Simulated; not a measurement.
Input

```yaml
crystal:
  lattice:
    - [2.4995034893, 0.0, 0.0]
    - [0.0, 2.4995034893, 0.0]
    - [0.0, 0.0, 2.4995034893]
  atoms:
    - { symbol: Si, position: [0.0, 0.0, 0.0] }
hamiltonian:
  xc: lda
  pseudopotentials:
    kind: paw_fr
    paw:
      Si: "pseudopotentials/Si.paw"
basis:
  ecutwfc: 420
  fft_grid_basis: typed
kpoints:
  mp_grid: { grid: [13, 13, 13], shift: [0, 0, 0] }
magnetization:
  noncollinear: true
  spin_orbit: true
scf:
  occupations: { method: fermi_dirac, width: 0.1 }
output:
  write_density: true
  write_potential: true
  elf: true
  volumetric_format: npy
```

and its output:

```
Warning: the record states the generating functional pbe (its physics header spells it `PBE`), which answers neither for hamiltonian.xc's functional nor for the lda family's — results may be inconsistent (PPs are generated against a specific XC)
Engine: dft, x86_64-unknown-linux-gnu
Pseudopotentials: kind: paw_fr
Pseudopotential: Si, paw_fr, valence charge 4, recommended cutoff 420 eV (normal) 
Functional definition: SPW92
  exchange = slater_x
  correlation = pw_c
non-collinear run that drives no moment, with spin-orbit: no starting moment large enough to seed its density (crystal.atoms[].spin), no starting occupations that ask for one, no magnetisation constraint and no magnetic field, so the semilocal B_xc is pinned to zero
Crystal: 1 atoms, lattice volume = 15.616 Å³
Basis set: ecut = 420 eV, 305 PW (Γ)
Bands: 12, of which v1, the nominal top of the filled ones, is band 4 counted from 1 (3 counted from 0)
Symmetry: 48 space group operations + 48 with time reversal
Magnetic group: BNS 221.93 (UNI 1595), of the structure as read, at distance tolerance 2.5e-5 Å
k-points: 84 of 2197
Projection manifold: j_resolved (fully-relativistic pseudo-atomic orbitals)
Non-local potential: Si, projectors of the file, l = 0: 2, l = 1: 4, l = 2: 4
PAW form: soft (Blöchl's): semilocal exchange-correlation on the pseudo side does not see the compensation charge
PAW frozen core: Si, regenerated for the run's functional, and the local potential with it (the file was generated under x = pbe(κ = 0.804, μ = 0.2195149727645171), c = pbe(β = 0.06672455060314922))
PAW one-centre angular grid: Si, 110 points (default); XC on 64 Gauss nodes
Initial density: superposition of atomic densities (chi_scale 0.1, normalization cell)
Initial wavefunctions: pseudopotential atomic-orbital guess
Functional: x = slater, c = lda
SCF iter   1: F=—  HF=-608.377781 eV  |F-HF|=—  |Δ(HF+E_count)|=         —  Δρ=2.15e-2  dr2=4.44e-2  dr2_m=0.00e0 (ungated)  ethr=3.10e-3  |M|=0.00e0 ∫|m|=0.00e0 μB  |m|>n=0.0e0 m-floor=0.0e0 τ_xc=0.0e0  β_m=0.30  ⟨swp⟩=5.4  Hψ=3980  notcnv=0  defer=30
SCF iter   2: F=—  HF=-608.375362 eV  |F-HF|=—  |Δ(HF+E_count)|=   2.42e-3  Δρ=1.50e-2  dr2=2.12e-2  dr2_m=0.00e0 (ungated)  ethr=1.11e-3  |M|=0.00e0 ∫|m|=0.00e0 μB  |m|>n=0.0e0 m-floor=0.0e0 τ_xc=0.0e0  β_m=0.64  ⟨swp⟩=1.0  Hψ=842  notcnv=0  defer=60
SCF iter   3: F=—  HF=-608.373480 eV  |F-HF|=—  |Δ(HF+E_count)|=   1.88e-3  Δρ=3.30e-4  dr2=1.60e-5  dr2_m=0.00e0 (ungated)  ethr=5.31e-4  |M|=0.00e0 ∫|m|=0.00e0 μB  |m|>n=0.0e0 m-floor=0.0e0 τ_xc=0.0e0  β_m=0.59  ⟨swp⟩=1.5  Hψ=442  notcnv=0  defer=64
SCF iter   4: F=—  HF=-608.373485 eV  |F-HF|=—  |Δ(HF+E_count)|=   4.70e-6  Δρ=1.26e-4  dr2=1.39e-6  dr2_m=0.00e0 (ungated)  ethr=3.99e-7  |M|=0.00e0 ∫|m|=0.00e0 μB  |m|>n=0.0e0 m-floor=0.0e0 τ_xc=0.0e0  β_m=0.79  ⟨swp⟩=2.2  Hψ=568  notcnv=0  defer=64
SCF iter   5: F=-608.373485 eV  HF=-608.373485 eV  |F-HF|=1.19e-9  |Δ(HF+E_count)|=   2.16e-7  Δρ=8.45e-6  dr2=4.26e-9  dr2_m=0.00e0 (ungated)  ethr=2.50e-9  |M|=0.00e0 ∫|m|=0.00e0 μB  |m|>n=0.0e0 m-floor=0.0e0 τ_xc=0.0e0  ⟨swp⟩=4.8  Hψ=2397  notcnv=0
SCF 1 converged in 5 iterations: F = -608.373485 eV  dr2 = 4.26e-9
SCF converged after 5 iterations
Magnetization: |M| = 0.0000 μB,  M = (+0.0000, +0.0000, +0.0000) μB
Absolute magnetization: 0.0000 μB (∫|m|)
  site 0: m = (+0.0000, +0.0000, +0.0000) μB, |m| = 0.0000 μB  (R = 1.03 Å)
Free energy (F): -608.373485 eV
Harris-Foulkes:  -608.373485 eV  (|F-HF|=1.19e-9)
Internal energy: -608.359199 eV  (E = F + TS)
E sigma→0 (E₀):  -608.366342 eV
Entropy (-TS):   -0.014285 eV (-14.285 meV/atom)
Fermi energy:    9.091821 eV
--- Per-component energies (eV) ---
  E_band       = 14.809031
  E_kinetic    = 41.224656
  E_local      = -6.236701  (includes V_loc(G=0)·N_el)
  E_nonlocal   = 26.935593
  E_hartree    = 1.746444
  E_xc         = -55.535871
  E_vxc        = -48.043834  (∫ρ·V_xc dr)
  E_paw        = -485.812304  (= ΣΔE_a)
  E_vpaw       = -2.563550  (= ΣTr[D̂ρ^β])
  E_aug_tail   = 0.000006  (compensation charges beyond the density's cutoff)
  E_ewald      = -130.765420
  E_core_change = 0.084397  (= ΣΔE_core)
  E_smearing   = -0.014285  (= −TS)
  E_closure    = 0.000000  (closes the sum)
  Σ components = -608.373485   (vs F -608.373485, Δ=0.00e0)
--- Band table (eV; the first three rows and the last of 84) ---
  k-point 0: bands = ["-4.4310", "-4.4310", "16.5261", "16.5261", "16.5261", "16.5261", "16.8325", "16.8325", "16.9010", "16.9010", "16.9010", "16.9010"]
  k-point 1: bands = ["-4.2965", "-4.2965", "14.0099", "14.0099", "16.6343", "16.6343", "16.9660", "16.9660", "17.0117", "17.0117", "19.1835", "19.1835"]
  k-point 2: bands = ["-3.8942", "-3.8942", "11.3417", "11.3417", "16.9512", "16.9512", "17.2960", "17.2960", "17.3419", "17.3419", "21.1443", "21.1443"]
  k-point 83: bands = ["8.7023", "8.7023", "9.5328", "9.5328", "9.5705", "9.5705", "13.2336", "13.2336", "14.3953", "14.3953", "14.3957", "14.3957"]
```

Timing: the run behind this needed 2.8 s on 2 threads (processor not recorded). The program was a development build.
